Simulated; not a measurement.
The calculation used DFT PBE, scalar-relativistic, plane waves, PAW. Settings: cutoff 420 eV, Γ-centred meshes spaced at most about 0.3 Å⁻¹, and about 0.25 Å⁻¹ or finer for metals (2π included), Gaussian smearing. Spin is collinear in cells that carry moments; the others ran without spin or lost their moments.

All energies are static (0 K, no zero-point motion).

Problem. Order these relaxed structures of VSnTe3 by energy, lowest first, with the energy over the lowest of them.
A.
(parallel moments up to 1.9 μB)
```
V Sn Te
1.0
     3.58317    2.06874    7.16036
    -3.58317    2.06874    7.16036
     0.00000   -4.13749    7.16036
V Sn Te
2 2 6
Direct
  0.33472 0.33472 0.33472
  0.66528 0.66528 0.66528
  0.06524 0.06524 0.06524
  0.93476 0.93476 0.93476
  0.07823 0.47268 0.69005
  0.69005 0.07823 0.47268
  0.47268 0.69005 0.07823
  0.92177 0.52732 0.30995
  0.30995 0.92177 0.52732
  0.52732 0.30995 0.92177
```

B.
(parallel moments up to 2.0 μB)
```
V Sn Te
1.0
     3.77480   -6.49628    0.00000
     3.77480    6.49628    0.00000
    -3.24948    0.00000    6.24915
V Sn Te
2 2 6
Cartesian
  3.7748 -2.1872 0.0000
  3.7748 2.1872 0.0000
  4.2753 0.0000 4.5632
  0.0248 0.0000 1.6860
  2.8215 -2.5087 4.7766
  2.8215 2.5087 4.7766
  -0.2876 0.0000 4.7175
  1.4786 -2.5087 1.4725
  1.4786 2.5087 1.4725
  4.5878 0.0000 1.5317
```

C.
(no moments)
```
V Sn Te
1.0
     3.89246    0.00000    0.00000
    -1.94623    3.37097    0.00000
     0.00000    0.00000   11.26008
V Sn Te
1 1 3
Direct
  0.33333 0.66667 0.15333
  0.00000 0.00000 0.54226
  0.00000 0.00000 0.01165
  0.66667 0.33333 0.29549
  0.33333 0.66667 0.70227
```

D.
(opposed moments near 1.7 μB)
```
V Sn Te
1.0
     4.01153    0.00000    0.00000
    -2.00577    3.47409    0.00000
     0.00000    0.00000   21.80629
V Sn Te
2 2 6
Direct
  0.33333 0.66667 0.07729
  0.33333 0.66667 0.57729
  0.00000 0.00000 0.26788
  0.00000 0.00000 0.76788
  0.00000 0.00000 0.00937
  0.66667 0.33333 0.14969
  0.33333 0.66667 0.34828
  0.00000 0.00000 0.50937
  0.66667 0.33333 0.64969
  0.33333 0.66667 0.84828
```

Solution. D (0 meV/atom), B (48 meV/atom), C (60 meV/atom), A (81 meV/atom). Forms: D P3m1; B C2/m; C P3m1; A R-3. Counting Te atoms around Sn and V (those within 1.25 times the shortest such distance or 1.15 times the sum of covalent radii; a plus sign parts nearer from farther groups): D has V 6, Sn 3+3; B has V 6, Sn 4; C has V 6, Sn 3+3; A has V 6, Sn 3. All come from invented guesses.

The k mesh leaves some 4 meV/atom of noise in the energy of each metallic cell. Weakly bound directions are ill-defined at this level, which has no dispersion term (P3m1 at 30.4 Å³/atom, P3m1 at 29.5 Å³/atom, R-3), and this can change margins and order among such cells. These runs have no spin–orbit coupling, which can matter for Te. Another magnetic order may lie lower. Cells relaxed within their symmetry can be saddle points. Some types were kept out of the candidates beforehand, so the set may lack a known form.
